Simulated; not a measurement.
# Two self-consistent states of TiSe, blende type, part 2 of 2

Aim: solve TiSe, blende type (a known structure type filled with other elements, at an estimated volume) from each of its saved states, at one geometry and mesh, and see which is lowest and how they differ.

DFT, r2SCAN, plane waves, PAW.

## 4. State B: the run

input.yaml reads:

```yaml
crystal:
  lattice:
    - [2.94421033, 2.94421033, 0.0]
    - [-2.94421033, 2.94421033, 0.0]
    - [0.0, 0.0, 5.88842066]
  atoms:
    - { symbol: Ti, position: [0.0, 0.0, 0.0], spin: 2.0 }
    - { symbol: Ti, position: [0.5, 0.5, 0.5], spin: 2.0 }
    - { symbol: Se, position: [0.5, 0.0, 0.25] }
    - { symbol: Se, position: [0.0, 0.5, 0.75] }
kpoints:
  mp_grid: { grid: [6, 6, 4], shift: [0, 0, 0] }
  band_path:
    path:
      - [0.0, 0.0, 0.0]
      - [0.5, 0.5, 0.0]
      - [0.625, 0.375, 0.25]
      - [0.75, 0.0, 0.0]
      - [0.0, 0.0, 0.0]
      - [0.5, 0.0, 0.5]
      - [0.75, 0.25, 0.0]
      - [0.5, 0.5, 0.0]
    npoints: 8
magnetization:
  spin_polarized: true
scf:
  occupations: { method: fermi_dirac }
  lower_state_search: "off"
  max_iter: 200
hamiltonian:
  pseudopotentials: { kind: paw }
  xc: r2scan
basis:
  ecutwfc: 500
  fft_grid_basis: typed
output:
  forces: true
  stress: true
  eigenvalues: true
  bader: true
  populations: true
  elf: true
  write_potential: true
  volumetric_format: npy
  dos:
    e_range: [-12, 8]
    de: 0.05
    projected: { site_lists: { Se: [Se], Ti: [Ti] } }
checkpoint:
  read: saved_state
```

Output:

```text
Warning: RAYON_NUM_THREADS=1 ignored (pool sized by the plan → 1); use --threads N
Engine: dft, aarch64-unknown-linux-gnu
Pseudopotentials: kind: paw
Pseudopotential: Ti, paw, valence charge 12, recommended cutoff 500 eV (meta_gga), Ti.paw
Pseudopotential: Se, paw, valence charge 16, recommended cutoff 500 eV (meta_gga), Se.paw
Functional definition: r2SCAN
  parameter k0 = 0.174
  parameter k1 = 0.065
  parameter a1 = 4.9479
  exchange = r2scan_x(k0 = k0, k1 = k1, a1 = a1)
  correlation = r2scan_c
scf.n_extra_bands: the run solves 42 bands and not the automatic 36, as the state that it takes up was solved on those
Crystal: 4 atoms, lattice volume = 102.086 Å³
Basis set: ecut = 500 eV, 2589 PW (Γ), exchange–correlation on 128×128×180 points (64 copies of the dense FFT grid, shifted against one another)
Bands: 42, of which v1, the nominal top of the filled ones, is band 28 counted from 1 (27 counted from 0)
Symmetry: 16 space group operations
Space group: F-43m (ITA 216), of the structure as read, at distance tolerance 4.7e-5 Å
Magnetic group: BNS 216.74 (UNI 1576), of the structure as read, at distance tolerance 4.7e-5 Å
k-points: 30 of 144 (time reversal used)
Non-local potential: Ti, projectors of the file, l = 0: 3, l = 1: 2, l = 2: 3, l = 3: 1
Non-local potential: Se, projectors of the file, l = 0: 2, l = 1: 2, l = 2: 3, l = 3: 1
PAW form: soft (Blöchl's): semilocal exchange-correlation on the pseudo side does not see the compensation charge
PAW frozen core: Ti, regenerated for the run's functional (the file was generated under x = pbe(κ = 0.804, μ = 0.2195149727645171), c = pbe(β = 0.06672455060314922))
PAW frozen core: Se, regenerated for the run's functional (the file was generated under x = pbe(κ = 0.804, μ = 0.2195149727645171), c = pbe(β = 0.06672455060314922))
PAW one-centre angular grid: Ti, 590 points (default); XC on 160 Gauss nodes
PAW one-centre angular grid: Se, 590 points (default); XC on 160 Gauss nodes
Initial density: read from a saved state, or passed on in memory by an earlier SCF of this step, an earlier step, the calling program or the single point that the run made first
Starting moments: Σ|m| = 4 μB on 2 of 4 sites; this step starts from the density that it was given
Initial wavefunctions: pseudopotential atomic-orbital guess
Functional: x = r2scan, c = r2scan; τ floored in thin density (d = 2e-4 eV/Å³)
iter 1 solved again at ethr=2.32e-6 eV; its pass at ethr=3.10e-3 eV (dr2=1.30e-3 eV) is discarded
SCF iter   1: F=-15968.534612 eV  HF=-15968.451978 eV  |F-HF|=8.26e-2  |Δ(HF+E_count)|=         —  Δρ=2.63e-3 (↑2.63e-3 ↓1.54e-3)  dr2=1.27e-3  dr2_τ=1.38e-3  dr2_m=8.78e-4  M=3.979 μB ∫|m|=4.296 μB  β_m=0.30  ethr=2.32e-6  ⟨swp⟩=2.0  Hψ=14925  notcnv=0
preconditioner: auto → Kerker (q_TF=auto, 2.468 Å⁻¹)  [metal: Δε(μ)=0.031 eV  Ē_g=9.415 eV  σ=0.100 eV  W_gap=0.08  n_scr=28 (ndim 8)  ℏωp=16.4 eV  f_vac=0.063  D(μ)=4.52/eV (n_scr^D=36)]
spin=Collinear: Kerker preconditioning applied to the charge; magnetization (m = ρ↑ − ρ↓) channel mixes plain (no charge-response kernel on spin).
SCF iter   2: F=-15968.539214 eV  HF=-15968.517016 eV  |F-HF|=2.22e-2  |Δ(HF+E_count)|=   6.50e-2  Δρ=1.92e-3 (↑1.92e-3 ↓1.09e-3)  dr2=6.75e-4  dr2_τ=4.10e-4  dr2_m=4.62e-4  M=3.979 μB ∫|m|=4.293 μB  β_m=0.30  ethr=2.26e-6  ⟨swp⟩=2.0  Hψ=5280  notcnv=0  κ⁻¹=1.0e0(r=1)
SCF iter   3: F=-15968.540126 eV  HF=-15968.534622 eV  |F-HF|=5.50e-3  |Δ(HF+E_count)|=   1.76e-2  Δρ=6.17e-4 (↑6.17e-4 ↓3.61e-4)  dr2=3.60e-5  dr2_τ=4.65e-5  dr2_m=1.94e-4  M=3.979 μB ∫|m|=4.293 μB  β_m=1.00  ethr=1.21e-6  ⟨swp⟩=2.0  Hψ=5280  notcnv=0  κ⁻¹=4.5e-2(r=2)
SCF iter   4: F=-15968.540683 eV  HF=-15968.540606 eV  |F-HF|=7.77e-5  |Δ(HF+E_count)|=   5.98e-3  Δρ=1.88e-4 (↑1.88e-4 ↓7.86e-5)  dr2=2.15e-5  dr2_τ=8.72e-7  dr2_m=7.11e-6  M=3.980 μB ∫|m|=4.296 μB  β_m=1.20  ethr=6.43e-8  ⟨swp⟩=2.9  Hψ=5231  notcnv=0
Mixer restart at iter 4: flushing history
spin-set hold released at iteration 4 (settled: charge residual and site-moment steps within their bounds): the magnetisation degrees of freedom join the quasi-Newton model from the next iteration; the mixer history was flushed
SCF iter   5: F=-15968.540712 eV  HF=-15968.540689 eV  |F-HF|=2.35e-5  |Δ(HF+E_count)|=   8.31e-5  Δρ=1.59e-4 (↑1.59e-4 ↓8.98e-5)  dr2=2.43e-5  dr2_τ=5.06e-7  dr2_m=1.70e-6  M=3.980 μB ∫|m|=4.298 μB  β_m=1.20  ethr=3.84e-8  ⟨swp⟩=2.0  Hψ=3910  notcnv=0  κ⁻¹=1.0e0(r=1)
SCF iter   6: F=-15968.540722 eV  HF=-15968.540699 eV  |F-HF|=2.32e-5  |Δ(HF+E_count)|=   1.02e-5  Δρ=1.40e-4 (↑1.40e-4 ↓9.21e-5)  dr2=2.05e-5  dr2_τ=3.33e-7  dr2_m=7.76e-7  M=3.980 μB ∫|m|=4.298 μB  β_m=1.20  ethr=3.84e-8  ⟨swp⟩=1.7  Hψ=2604  notcnv=0  κ⁻¹=1.3e-1(r=2)
SCF iter   7: F=-15968.540734 eV  HF=-15968.540725 eV  |F-HF|=9.12e-6  |Δ(HF+E_count)|=   2.62e-5  Δρ=9.47e-5 (↑9.47e-5 ↓6.37e-5)  dr2=9.60e-6  dr2_τ=1.04e-7  dr2_m=3.69e-7  M=3.980 μB ∫|m|=4.298 μB  β_m=1.20  ethr=3.67e-8  ⟨swp⟩=2.0  Hψ=3637  notcnv=0  κ⁻¹=4.6e-2(r=3)
SCF iter   8: F=-15968.540740 eV  HF=-15968.540739 eV  |F-HF|=1.53e-6  |Δ(HF+E_count)|=   1.35e-5  Δρ=3.64e-5 (↑3.64e-5 ↓2.73e-5)  dr2=2.09e-6  dr2_τ=1.68e-8  dr2_m=5.40e-8  M=3.980 μB ∫|m|=4.299 μB  β_m=1.20  ethr=1.71e-8  ⟨swp⟩=2.0  Hψ=3995  notcnv=0  κ⁻¹=3.4e-2(r=4)
SCF iter   9: F=-15968.540741 eV  HF=-15968.540741 eV  |F-HF|=4.17e-7  |Δ(HF+E_count)|=   1.98e-6  Δρ=1.38e-5 (↑1.38e-5 ↓1.33e-5)  dr2=5.35e-7  dr2_τ=9.25e-9  dr2_m=9.19e-9  M=3.980 μB ∫|m|=4.299 μB  β_m=1.20  ethr=3.73e-9  ⟨swp⟩=2.0  Hψ=4178  notcnv=0  κ⁻¹=7.4e-3(r=5)
SCF iter  10: F=-15968.540741 eV  HF=-15968.540741 eV  |F-HF|=4.22e-8  |Δ(HF+E_count)|=   4.53e-7  Δρ=7.20e-6 (↑6.45e-6 ↓7.20e-6)  dr2=2.07e-7  dr2_τ=1.72e-9  dr2_m=6.90e-9  M=3.980 μB ∫|m|=4.299 μB  β_m=1.20  ethr=9.56e-10  ⟨swp⟩=2.0  Hψ=3421  notcnv=0  κ⁻¹=3.3e-3(r=6)
SCF iter  11: F=-15968.540741 eV  HF=-15968.540741 eV  |F-HF|=6.74e-8  |Δ(HF+E_count)|=   1.45e-7  Δρ=5.17e-6 (↑5.17e-6 ↓3.84e-6)  dr2=5.83e-8  dr2_τ=1.04e-9  dr2_m=5.55e-9  M=3.980 μB ∫|m|=4.299 μB  ethr=1.79e-10  ⟨swp⟩=8.5  Hψ=13568  notcnv=0
SCF 1 converged in 11 iterations: F = -15968.540741 eV  dr2 = 5.83e-8
NSCF: frozen V_eff on 57 k-points
this state was not tested for a lower state beside it, because the mixer in use, unlike msr1, does not test its closes by its own steps (another_mixer; see scf.mixing.algorithm and scf.lower_state_search)
SCF converged after 11 iterations
Magnetization: 3.9800 μB (29.9900 up, 26.0100 down)
Absolute magnetization: 4.2826 μB (∫|ρ↑−ρ↓|, with the PAW one-centre terms)
Spin contamination: 0.0328 ħ² per cell (⟨S²⟩ above its minimum at these occupations)
Per-site moments (μB) at R_I (Å): [(1.4809744596575913, 1.051776387694133), (1.4809744596575913, 1.051776387694133), (-0.054224900443120914, 1.051776387694133), (-0.05422490044312096, 1.051776387694133)]
Free energy (F): -15968.540741 eV
Harris-Foulkes:  -15968.540741 eV  (|F-HF|=6.74e-8)
Internal energy: -15968.393442 eV  (E = F + TS)
E sigma→0 (E₀):  -15968.467092 eV
Entropy (-TS):   -0.147299 eV (-36.825 meV/atom)
Fermi energy:    8.683685 eV
--- Per-component energies (eV) ---
  E_band       = -1256.000469
  E_kinetic    = 786.365525
  E_local      = -7515.699579  (includes V_loc(G=0)·N_el)
  E_nonlocal   = -1167.093366
  E_hartree    = 3520.873069
  E_xc         = -382.702158
  E_vxc        = -477.435112  (∫ρ·V_xc dr)
  E_paw        = -5968.289768  (= ΣΔE_a)
  E_vpaw       = 47.150393  (= ΣTr[D̂ρ^β])
  E_aug_tail   = -0.000248  (compensation charges beyond the density's cutoff)
  E_vtau       = 28.961947  (kinetic-family band-sum trace: ∫τ·v_τ [+ j·A + Jᵃ·Aᵃ] dr)
  E_ewald      = -5237.810463
  E_core_change = -4.036455  (= ΣΔE_core)
  E_smearing   = -0.147299  (= −TS)
  E_closure    = -0.000000  (closes the sum)
  Σ components = -15968.540741   (vs F -15968.540741, Δ=0.00e0)
--- Forces (eV/Å), atoms counted from 1 ---
  atom   1  Ti    -0.00000000     0.00000000     0.00000000
  atom   2  Ti    -0.00000000     0.00000000     0.00000000
  atom   3  Se     0.00000000     0.00000000    -0.00000000
  atom   4  Se     0.00000000    -0.00000000     0.00000000
  max |Σ_I F_I| component: 1.73e-17 eV/Å
--- Stress (GPa, compression-positive) ---
        0.484933       0.000000      -0.000000
       -0.000000       0.484933      -0.000000
        0.000000      -0.000000       0.507924
  P = ⅓ Tr σ = 0.4926 GPa (4.926 kbar)
--- Band table (eV; the first three rows and the last of 60) ---
  k-point 0 ↑: bands = ["-51.3290", "-51.3276", "-40.4474", "-40.4474", "-40.4473", "-40.4469", "-40.4469", "-40.4461", "-40.4403", "-40.4402", "-40.4402", "-40.4400", "-26.6598", "-26.6423", "-26.6423", "-26.6331", "-26.6328", "-26.6328", "-6.1515", "-5.4092", "2.9276", "4.6261", "4.6261", "4.6267", "4.8309", "4.8309", "7.9013", "8.1946", "8.1963", "8.5167", "8.6635", "9.5860", "9.8209", "9.8209", "12.0708", "12.0708", "12.0723", "13.0472", "14.3915", "15.1797", "15.1800", "15.1800"]
  k-point 1 ↑: bands = ["-51.3288", "-51.3278", "-40.4473", "-40.4473", "-40.4471", "-40.4469", "-40.4469", "-40.4463", "-40.4403", "-40.4402", "-40.4402", "-40.4401", "-26.6559", "-26.6409", "-26.6409", "-26.6371", "-26.6342", "-26.6342", "-6.0492", "-5.5248", "3.0842", "4.2350", "4.6453", "4.6453", "4.7885", "4.7885", "7.7195", "8.0761", "8.2593", "8.5905", "9.3461", "10.0941", "10.0941", "10.2553", "11.6404", "11.6404", "11.8949", "12.6950", "14.4598", "14.6757", "15.6734", "15.6734"]
  k-point 2 ↑: bands = ["-51.3283", "-51.3283", "-40.4471", "-40.4471", "-40.4471", "-40.4471", "-40.4467", "-40.4467", "-40.4403", "-40.4403", "-40.4401", "-40.4401", "-26.6465", "-26.6465", "-26.6376", "-26.6376", "-26.6376", "-26.6376", "-5.7936", "-5.7936", "3.5577", "3.5577", "4.7055", "4.7055", "4.7055", "4.7055", "7.8207", "7.8207", "8.4208", "8.4208", "10.7297", "10.7297", "10.8015", "10.8015", "10.8015", "10.8015", "11.7687", "11.7687", "14.3724", "14.3724", "16.8500", "16.8500"]
  k-point 29 ↓: bands = ["-49.4581", "-49.4581", "-40.4605", "-40.4605", "-40.4603", "-40.4603", "-40.4594", "-40.4594", "-40.4529", "-40.4529", "-40.4528", "-40.4528", "-24.7378", "-24.7378", "-24.7251", "-24.7251", "-24.7210", "-24.7210", "-5.4628", "-5.4628", "3.9969", "3.9969", "4.1633", "4.1633", "4.9012", "4.9012", "9.0417", "9.0417", "10.2306", "10.2306", "11.2717", "11.2717", "11.4000", "11.4000", "12.2177", "12.2177", "15.2068", "15.2068", "16.3044", "16.3044", "16.8932", "16.8932"]
--- Löwdin populations: 4 sites ---
  site symbol       q [e]    m [muB]
     0     Ti     11.3009     2.0489
     1     Ti     11.3009     2.0489
     2     Se     16.5837    -0.1399
     3     Se     16.5837    -0.1399
  spilling = 0.004122 (of n_electrons = 56.000000)
--- Bader charges: 4 sites ---
  site symbol  charge [e]  shift [e]    m [muB]
     0     Ti      1.3622     0.0005     1.7330
     1     Ti      1.3622     0.0005     1.7330
     2     Se     -1.3622     0.0005     0.2570
     3     Se     -1.3622     0.0005     0.2570
  estimated error of the sums over rays = 4.6e-4 e
```

It took 2.7 min on 1 thread of an Arm CPU, shared host; peak memory 0.77 GiB.

## 5. State B: levels and charges

Counts of states in windows (eV from the Fermi level; tetrahedra), total and projected:

```
from    to  total    up  down  Se p  Ti s  Ti d
-6.0  -5.0   2.49  1.79  0.70  1.85  0.35  0.25
-5.0  -4.0   4.26  2.14  2.12  3.30  0.28  0.60
-4.0  -3.0   5.25  2.07  3.18  4.26  0.02  0.91
-3.0  -2.0   0.00  0.00  0.00  0.00  0.00  0.00
-2.0  -1.0   0.00  0.00  0.00  0.00  0.00  0.00
-1.0   0.0   4.01  4.01  0.00  0.08  0.03  3.77
 0.0   1.0   2.39  1.53  0.86  0.12  0.04  1.95
 1.0   2.0   5.43  3.12  2.32  0.41  0.11  4.45
 2.0   3.0   4.91  1.30  3.60  0.40  0.14  3.98
 3.0   4.0   3.72  0.63  3.09  0.47  0.29  2.61
 4.0   5.0   1.98  1.12  0.85  0.19  0.59  0.39
```

By element, from the tables in the log (a charge is positive for electrons lost): Löwdin charges also hold the electrons that the projection spills.

```
element  atoms  Bader charge (e)  Bader volume (Å³)  Löwdin charge (e)  Bader moment, size (μB)
     Ti      2             +1.36               14.4              +0.70                     1.73
     Se      2             -1.36               36.7              -0.58                     0.26
```

The Löwdin projection spills 0.4 % of the electrons and depends on the orbitals chosen; where it disagrees with Bader's partition, neither is an observable.

The main site moments: Ti1 up, Ti2 up.

## 6. Results

This closing draws on all 2 parts.

```
state  free energy (meV/atom)  largest site moment (μB)  size of the net moment (μB/cell)    gap (eV)  pressure (GPa)  largest force (eV/Å)  SCF cycles
    A                    53.2                      1.21                              0.00       metal             0.1                  0.00          16
    B                     0.0                      1.48                              3.98  half-metal             0.5                  0.00          11
```

What this shows: State B wins by 53.2 meV per atom over A. They differ in kind: A is a metal, B is a half-metal. Every run converged, so convergence alone does not show that a state is the lowest.
